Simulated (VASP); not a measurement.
In CdO (rock salt type) the Cd atom of the primitive cell, with all its periodic images, is moved by 0.06 Å along [111].

```
Cd O
1.0
     0.00000    2.39000    2.39000
     2.39000    0.00000    2.39000
     2.39000    2.39000    0.00000
Cd O
1 1
Direct
  0.00725 0.00725 0.00725
  0.50000 0.50000 0.50000
```

Computed with PBE, plane waves, standard recommended PAW potentials (VASP).

Cutoff 1300 eV; orbitals from an earlier step on the same cell; potentials Cd O; PREC = Normal; k-mesh 4×4×4 Γ-centred; Fermi–Dirac smearing of 0.05 eV; no spin polarisation.

Question: What force results?

Answer: The force on it along the displacement is -0.1737 eV/Å, a force constant of 2.90 eV/Å².

```tsv
atom	Fx (eV/Å)	Fy (eV/Å)	Fz (eV/Å)
Cd1	-0.1003	-0.1003	-0.1003
O2	0.1003	0.1003	0.1003
```

The k-mesh is coarse, so these values belong to this mesh and can lie far from the converged ones.

Time and hardware: the VASP run behind this (2 atoms in its input) took 13 s (wall time) on one MPI rank (processor not recorded). The command was `vasp_std`. The host was shared with other jobs.
